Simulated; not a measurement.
All numbers below come from DFT PBE, scalar-relativistic, plane waves, PAW. All cells share a 420 eV cutoff and Γ-centred k meshes spaced at most about 0.3 Å⁻¹ (about 0.25 or finer for metals, 2π included). No spin polarisation.

These are static total energies at zero pressure.

Question: Order these relaxed structures of Zr₃B by energy, lowest first, with the energy over the lowest of them.
1.

```cif
data_structure
_symmetry_space_group_name_H-M 'Im-3m'
_symmetry_Int_Tables_number 229
_cell_length_a 5.4031
_cell_length_b 5.4031
_cell_length_c 5.4031
_cell_angle_alpha 90.000
_cell_angle_beta 90.000
_cell_angle_gamma 90.000
_cell_volume 157.73
loop_
_atom_site_label
_atom_site_type_symbol
_atom_site_symmetry_multiplicity
_atom_site_Wyckoff_symbol
_atom_site_fract_x
_atom_site_fract_y
_atom_site_fract_z
_atom_site_occupancy
Zr1 Zr 6 b 0.50000 0.00000 0.00000 1
B1 B 2 a 0.00000 0.00000 0.00000 1
```

2.

```cif
data_structure
_symmetry_space_group_name_H-M 'Pm-3n'
_symmetry_Int_Tables_number 223
_cell_length_a 5.2710
_cell_length_b 5.2710
_cell_length_c 5.2710
_cell_angle_alpha 90.000
_cell_angle_beta 90.000
_cell_angle_gamma 90.000
_cell_volume 146.45
loop_
_atom_site_label
_atom_site_type_symbol
_atom_site_symmetry_multiplicity
_atom_site_Wyckoff_symbol
_atom_site_fract_x
_atom_site_fract_y
_atom_site_fract_z
_atom_site_occupancy
Zr1 Zr 6 c 0.25000 0.00000 0.50000 1
B1 B 2 a 0.00000 0.00000 0.00000 1
```

3.

```cif
data_structure
_symmetry_space_group_name_H-M 'P6/mmm'
_symmetry_Int_Tables_number 191
_cell_length_a 4.5403
_cell_length_b 4.5403
_cell_length_c 4.5296
_cell_angle_alpha 90.000
_cell_angle_beta 90.000
_cell_angle_gamma 120.000
_cell_volume 80.86
loop_
_atom_site_label
_atom_site_type_symbol
_atom_site_symmetry_multiplicity
_atom_site_Wyckoff_symbol
_atom_site_fract_x
_atom_site_fract_y
_atom_site_fract_z
_atom_site_occupancy
Zr1 Zr 1 b 0.00000 0.00000 0.50000 1
Zr2 Zr 2 c 0.33333 0.66667 0.00000 1
B1 B 1 a 0.00000 0.00000 0.00000 1
```

4.

```cif
data_structure
_symmetry_space_group_name_H-M 'R-3c:H'
_symmetry_Int_Tables_number 167
_cell_length_a 5.8233
_cell_length_b 5.8233
_cell_length_c 16.3773
_cell_angle_alpha 90.000
_cell_angle_beta 90.000
_cell_angle_gamma 120.000
_cell_volume 480.97
loop_
_atom_site_label
_atom_site_type_symbol
_atom_site_symmetry_multiplicity
_atom_site_Wyckoff_symbol
_atom_site_fract_x
_atom_site_fract_y
_atom_site_fract_z
_atom_site_occupancy
Zr1 Zr 18 e 0.33231 0.00000 0.25000 1
B1 B 6 b 0.00000 0.00000 0.00000 1
```

Answer: 4 (0 meV/atom), 2 (420 meV/atom), 3 (433 meV/atom), 1 (997 meV/atom). Forms: cell 4 anti-AlF3 type, R-3c; cell 2 A15 type, Pm-3n; cell 3 Li3N type, P6/mmm; cell 1 Im-3m. Counting Zr atoms around B (those within 1.25 times the shortest such distance or 1.15 times the sum of covalent radii; a plus sign parts nearer from farther groups): cell 4 has B 6; cell 2 has B 12; cell 3 has B 2+6; cell 1 has B 6. All come from invented guesses.

For metals, differences of a few meV/atom aren't resolved. Cells relaxed within their symmetry can be saddle points. Some types were kept out of the candidates beforehand, so the set may lack a known form.
